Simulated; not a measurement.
# V3Sb: rattling a relaxed structure

These are results of an electronic-structure code, DFT PBE, scalar-relativistic, plane waves, PAW, not measurements. Settings: cutoff 420 eV, Γ-centred mesh 12×12×12 on the computed 4-atom cell, Gaussian smearing of 0.10 eV; no spin polarisation.

The cell below (4 atoms, Pm-3m (No. 221)) is relaxed within its symmetry. It is a trial structure, and others of V3Sb can lie lower.

```xyz
4
Lattice="3.9329 0.0000 0.0000 0.0000 3.9329 0.0000 0.0000 0.0000 3.9329" Properties=species:S:1:pos:R:3 pbc="T T T"
V     0.0000    1.9665    1.9665
V     1.9665    0.0000    1.9665
V     1.9665    1.9665    0.0000
Sb    0.0000    0.0000    0.0000
```

For the test a repeat of it with 8 atoms was strained at random by about 1.5 %, the atoms were moved at random (σ = 0.15 Å), and all was relaxed without symmetry on a coarse k mesh with 0.1 eV smearing.

The k mesh leaves about 4 meV/atom of noise in metals. Spin–orbit coupling is left out.

(1) What happens?

Answers

(1) It returns to Pm-3m (No. 221), within 1 meV/atom of the start's energy. So it is a local minimum, stable against the distortions that fit this cell and this draw; softer or longer ones aren't excluded.

Cost: 3 runs of about 9.6 core-minutes in all, on Arm Neoverse V1 (shared hosts).